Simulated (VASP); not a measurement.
# Zr2N in VASP: notebook, part 2 of 2

VASP 6.6.1. The steps go on from the part before.

## 3. Single point, PBE+D3(BJ) (upper layer slid by (0/6, 3/6) of the cell)

INCAR reads:

```
PREC = Accurate
ENCUT = 520
EDIFF = 1E-6
ISMEAR = 0
SIGMA = 0.1
LREAL = False
LASPH = True
NELM = 100
ALGO = Fast
ISIF = 2
LWAVE = False
LCHARG = True
LDIPOL = True
IDIPOL = 3
DIPOL = 0.5 0.5 0.404
GGA = PE
IVDW = 12
LELF = True
LVHAR = True
LVACPOTAV = True
NBANDS = 38
```

KPOINTS reads:

```
Automatic mesh
0
Gamma
  12 12 1
```

POSCAR reads:

```
Zr2N
1.0
    3.2174033418      0.0000000000      0.0000000000
   -1.6087016709      2.7863530283      0.0000000000
    0.0000000000      0.0000000000     22.4910054321
Zr N
4 2
Direct
    0.3333333333      0.6666666667      0.3110355710
    0.6666666667      0.3333333333      0.2000799837
    0.6666666667      0.8333333333      0.6087324763
    0.3333333333      1.1666666667      0.4977768891
    0.0000000000      0.0000000000      0.2555577773
    1.0000000000      1.5000000000      0.5532546827
```

Potentials or basis: VASP PAW PBE potentials, release 64 (Zr_sv, N).

Started as:

```sh
cat potpaw_PBE.64/Zr_sv/POTCAR potpaw_PBE.64/N/POTCAR > POTCAR
mpirun -np 1 vasp_std > vasp.out
```

OUTCAR:

```text
PREC = Accurate
   ENCUT = 520
   EDIFF = 1E-6
   ISMEAR = 0
   LREAL = False
   LASPH = True
   NELM = 100
   ISIF = 2
   GGA = PE
   IVDW = 12
 IVDW          = 12

 ion  position               nearest neighbor table
   1  0.333  0.667  0.311-   5 2.24   5 2.24   5 2.24   2 3.11   2 3.11   2 3.11
   2  0.667  0.333  0.200-   5 2.24   5 2.24   5 2.24   1 3.11   1 3.11   1 3.11
   3  0.667  0.833  0.609-   6 2.24   6 2.24   6 2.24   4 3.11   4 3.11   4 3.11
   4  0.333  0.167  0.498-   6 2.24   6 2.24   6 2.24   3 3.11   3 3.11   3 3.11
   5  0.000  0.000  0.256-   2 2.24   2 2.24   2 2.24   1 2.24   1 2.24   1 2.24
   6  0.000  0.500  0.553-   3 2.24   4 2.24   3 2.24   4 2.24   3 2.24   4 2.24

  LATTYP: Found a hexagonal cell.
 ALAT       =     3.2174033418
 C/A-ratio  =     6.9904214805

  Lattice vectors:

 A1 = (   3.2174033418,   0.0000000000,   0.0000000000)
 A2 = (  -1.6087016709,   2.7863530283,   0.0000000000)
 A3 = (   0.0000000000,   0.0000000000,  22.4910054321)

Analysis of symmetry for initial positions (statically):
=====================================================================
 Subroutine PRICEL returns:
 Original cell was already a primitive cell.

 Routine SETGRP: Setting up the symmetry group for a
 hexagonal supercell.

 Subroutine GETGRP returns: Found  4 space group operations
 (whereof  2 operations were pure point group operations)
 out of a pool of 24 trial point group operations.

The static configuration has the point symmetry C_1h.
 The point group associated with its full space group is C_2v.

Analysis of symmetry for dynamics (positions and initial velocities):
=====================================================================
 Subroutine PRICEL returns:
 Original cell was already a primitive cell.

 Routine SETGRP: Setting up the symmetry group for a
 hexagonal supercell.

 Subroutine GETGRP returns: Found  4 space group operations
 (whereof  2 operations were pure point group operations)
 out of a pool of 24 trial point group operations.

The dynamic configuration has the point symmetry C_1h.
 The point group associated with its full space group is C_2v.

 Subroutine INISYM returns: Found  4 space group operations
 (whereof  2 operations are pure point group operations),
 and found     1 'primitive' translations
[... 137 lines left out ...]
  energy-cutoff  :      520.00
  volume of cell :      201.63
 maximum number of plane-waves:      5476
   NGX = 11   NGY = 11   NGZ = 83

 dipolmoment           0.000000      0.000000      0.001928 electrons x Angstroem

 number of electron      58.0000005 magnetization

 dipolmoment           0.000000      0.000000     -0.000013 electrons x Angstroem

 Free energy of the ion-electron system (eV)
  ---------------------------------------------------
  ext. energy  EPLUGINS =         0.00000000
  ---------------------------------------------------
  free energy    TOTEN  =       -54.49262161 eV

  energy without entropy =      -54.44898573  energy(sigma->0) =      -54.47080367

 E-fermi :   2.7044     XC(G=0):  -6.7170

 val. band max:        2.6839966231   @ k =  -0.1667   0.5000   0.0000
 cond. band min:       2.7094387562   @ k =  -0.1667   0.3333   0.0000
 fundamental gap:      0.0254421331
 Fermi energy:         2.7043562756

 k-point     1 :       0.0000    0.0000    0.0000
  band No.  band energies     occupation
      1     -46.5202      2.00000
      2     -46.5199      2.00000
      3     -46.3964      2.00000
      4     -46.3962      2.00000
      5     -25.1461      2.00000
      6     -25.1410      2.00000
[... 973 lines left out ...]
     37       5.6370      0.00000
     38       5.9293      0.00000

 [... further k-points ...]

------------------------ aborting loop because EDIFF is reached ----------------------------------------

 Edisp (eV)   -1.87611

 E8    (eV) :    -0.9191

  FORCE on cell =-STRESS in cart. coord.  units (eV):
  Direction    XX          YY          ZZ          XY          YZ          ZX
  --------------------------------------------------------------------------------------
  -------------------------------------------------------------------------------------
  Total       0.04664     0.17999    -3.79709    -0.11548     0.00000    -0.00000
  in kB       0.37062     1.43025   -30.17248    -0.91767     0.00000    -0.00000
  external pressure =       -9.46 kB  Pullay stress =        0.00 kB

 VOLUME and BASIS-vectors are now :
 -----------------------------------------------------------------------------
  energy-cutoff  :      520.00
  volume of cell :      201.63
      direct lattice vectors                 reciprocal lattice vectors
     3.217403342  0.000000000  0.000000000     0.310809648  0.179446034  0.000000000
    -1.608701671  2.786353028  0.000000000     0.000000000  0.358892068  0.000000000
     0.000000000  0.000000000 22.491005432     0.000000000  0.000000000  0.044462219

 POSITION                                       TOTAL-FORCE (eV/Angst)
 -----------------------------------------------------------------------------------
     -0.00000      1.85757      6.99550        -0.001689     -0.000975      1.079005
      1.60870      0.92878      4.50000        -0.013487     -0.007786     -0.079636
      0.80435      2.32196     13.69101        -0.013487     -0.007786      0.079636
      0.80435      0.46439     11.19550        -0.001689     -0.000975     -1.079005
      0.00000      0.00000      5.74775         0.015176      0.008762     -0.012443
     -0.80435      1.39318     12.44325         0.015176      0.008762      0.012443
 -----------------------------------------------------------------------------------
    total drift:                               -0.000016     -0.000009     -0.000629

  FREE ENERGIE OF THE ION-ELECTRON SYSTEM (eV)
  ---------------------------------------------------
  free  energy   TOTEN  =       -56.3687349369 eV

  energy  without entropy=      -56.3250990651  energy(sigma->0) =      -56.34691700

 vacuum level on the upper side and lower side of the slab         7.182         7.183
```

It took 8.7 min on 1 thread of Intel Xeon Platinum 8488C (Sapphire Rapids), shared host; peak memory 0.44 GiB.

What came out:

```
Free energy                     : -56.3687 eV
Largest force                   : 1.079 eV/Å
Band gap on the k mesh          : none (metal or under the smearing width)
Dispersion energy per atom      : -0.313 eV
Work function of the upper face : 4.48 eV
Work function of the lower face : 4.48 eV
```

Forces on the atoms (eV/Å):
```
Zr  -0.002 -0.001  1.079
Zr  -0.013 -0.008 -0.080
Zr  -0.013 -0.008  0.080
Zr  -0.002 -0.001 -1.079
N    0.015  0.009 -0.012
N    0.015  0.009  0.012
```
